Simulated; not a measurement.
All numbers below come from DFT PBE, scalar-relativistic, plane waves, PAW. All cells share a 420 eV cutoff and Γ-centred k meshes spaced at most about 0.3 Å⁻¹ (about 0.25 or finer for metals, 2π included). Collinear spin in cells that started with moments and kept them past the coarse steps, no spin elsewhere.

Each of these unrelaxed guesses is relaxed in cell and atoms within its symmetry. A guess keeps its type if space group and coordination stay and the shape of the cell changes little (axis ratios within about 15 %, angles within 6°); the volume may change.

1. Mn5Cu (collinear spin from parallel moments)

```
Mn Cu
1.0
     2.63193    0.00000    0.00000
     0.00000    2.63193    0.00000
     0.00000    0.00000   11.16633
Mn Cu
5 1
Direct
  0.00000 0.00000 0.66667
  0.00000 0.00000 0.33333
  0.50000 0.50000 0.16667
  0.00000 0.00000 0.00000
  0.50000 0.50000 0.83333
  0.50000 0.50000 0.50000
```

2. Hf2TeW2S

```
Hf Te W S
1.0
     4.11129    0.00000    0.00000
    -2.05564    3.56048    0.00000
     0.00000    0.00000    9.06271
Hf Te W S
2 1 2 1
Cartesian
  0.0000 2.3737 7.2668
  2.0556 1.1868 1.7959
  0.0000 0.0000 0.0000
  0.0000 2.3737 1.9375
  2.0556 1.1868 7.1252
  0.0000 0.0000 4.5314
```

3. Cd2HgTe3

```
Cd Hg Te
1.0
    -2.19199    2.19199    9.29981
     2.19199   -2.19199    9.29981
     2.19199    2.19199   -9.29981
Cd Hg Te
2 1 3
Direct
  0.66667 0.66667 0.00000
  0.33333 0.33333 0.00000
  0.00000 0.00000 0.00000
  0.58333 0.08333 0.50000
  0.25000 0.75000 0.50000
  0.91667 0.41667 0.50000
```

4. Si2C

```
Si C
1.0
     4.73797    0.00000    0.00000
    -2.36899    4.10320    0.00000
     0.00000    0.00000    4.44488
Si C
4 2
Direct
  0.00000 0.00000 0.00000
  0.33333 0.00000 0.50000
  0.00000 0.33333 0.50000
  0.66667 0.66667 0.50000
  0.66667 0.33333 0.00000
  0.33333 0.66667 0.00000
```

**Question.** Which keep their type?

**Answer.** Guesses 1 and 3 keep their type.

```
guess  kept  start group  end group  V start (Å³/atom)  V end  b/a and c/a, end over start  nearest neighbours start  nearest neighbours end
    1   yes       P4/mmm     P4/mmm               12.9   11.8                   1.00, 0.96              Cu 12, Mn 12            Cu 12, Mn 12
    2    no        P-3m1      P-3m1               22.1   19.3                   1.00, 0.59    Hf 3, S 12, Te 12, W 3    Hf 7, S 8, Te 8, W 7
    3   yes        I-4m2      I-4m2               29.8   36.5                   1.00, 1.00          Cd 4, Hg 4, Te 4        Cd 4, Hg 4, Te 4
    4    no        P-62m      P-62m               14.4   11.0                   1.00, 0.55               C 12, Si 12             C 6, Si 4/8
```

Neighbours count within 15 % of an atom's shortest distance; end groups are read at 0.02 Å (0.05 Å in metals).

These runs have no spin–orbit coupling, which can matter for Hf, Hg, Te and W. The magnetic state reached may not be the lowest. Cells relaxed within their symmetry can be saddle points.

In counts of neighbours, a slash parts the counts of unlike sites.

Time and hardware: 4 of the runs behind this (PBE cell relaxation; inputs of 6 atoms) needed 3.4 to 53 min of wall time each, on one thread of Intel Xeon at 2.5 GHz (Skylake/Cascade Lake). Launch command: `dft run input.yaml --threads 1 --pin off --max-ram 2560MiB --backend cpu --events-out ev --progress --plain --runs-dir out`. The hosts were shared, so the times are rough. The program was a development build.
